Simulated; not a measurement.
# Deforming LaAs

```
La As
1.0
     0.00000    3.40305    3.40305
     3.40305    0.00000    3.40305
     3.40305    3.40305    0.00000
La As
1 1
Direct
  0.00000 0.00000 0.00000
  0.25000 0.25000 0.25000
```

Atoms are numbered in the order listed.

The structure comes from a relaxation in the same program, started in the zincblende type, and has space group F-43m. Whether it is a known phase or the ground state wasn't checked.

No spin–orbit coupling, which matters for the heavy atoms here.

Theory: DFT, PBE, all-electron PAW with datasets made for the crystal, scalar-relativistic.

The runs use a Γ-centred 10×10×10 k mesh, Fermi–Dirac smearing of 0.03 eV, cutoff 280 eV (chosen by the program for this cell), no spin polarisation.

The unchanged cell is at 0.05 GPa, so energy changes include a term −P ΔV where the volume moves.

x, y and z are the Cartesian axes of the cell as listed; fractional coordinates follow a strain, and an engineering shear is twice the off-diagonal strain component.

Vzz stands for the principal value of largest size of the field-gradient tensor, whatever its axis.

Spin–orbit coupling is left out, which moves gradients at and beside heavy atoms by some per cent and at worst by a factor of two.

(1) With this change (x and y strained by +2 %, z held), what becomes of the energy and stress and field gradients and gap?

(2) With this change (equal xy, yz and zx engineering shear strains of -1.5 %), what becomes of the energy and stress and forces and field gradients and gap?

(3) With this change (atom 1 (La) moved by (0.0000, 0.0000, 0.2000) Å), what becomes of the energy and stress and forces and field gradients and gap?

(4) What force constant does this one finite step give for La1 along its displacement (all its periodic images move with it)?

Results:

(1) Energy change +8 meV/atom; stress change (xx, yy, zz, yz, xz, xy) -1.58, -1.58, -1.48, 0.00, 0.00, 0.00 GPa, compression positive; Vzz in 10²¹ V/m²: La1 0 → 0.76 (η = 0.00), As2 0 → 0.10 (η = 0.00); gap on the k mesh 1.45 → 1.43 eV.

(2) Energy change +2 meV/atom; stress change (xx, yy, zz, yz, xz, xy) 0.03, 0.03, 0.03, 0.43, 0.43, 0.43 GPa, compression positive; change of the force on La1 (-0.107, -0.107, -0.107) eV/Å; Vzz in 10²¹ V/m²: La1 0 → -0.58 (η = 0.00), As2 0 → -0.79 (η = 0.00); gap on the k mesh 1.45 → 1.46 eV.

(3) Energy change +46 meV/atom; stress change (xx, yy, zz, yz, xz, xy) 0.75, 0.75, 0.01, 0.00, 0.00, 2.81 GPa, compression positive; change of the force on La1 (0.000, 0.000, -0.919) eV/Å; Vzz in 10²¹ V/m²: La1 0 → -6.62 (η = 0.84), As2 0 → -4.08 (η = 0.65); gap on the k mesh 1.45 → 1.34 eV.

(4) k = −ΔF·u/|u|² = 4.60 eV/Å², so the force pulls the atom back.

Timing: 4 timed runs behind this (inputs of 2 atoms) took 27 to 43 s of wall time each, on one thread of AMD EPYC 9B14 (Zen 4) or Arm Neoverse V2. Launch command: `dft run input.yaml --threads 1 --pin off --max-ram 2048MiB --backend cpu --events-out ev --progress --plain --runs-dir out`. The hosts were shared with other jobs. The program was a development build.
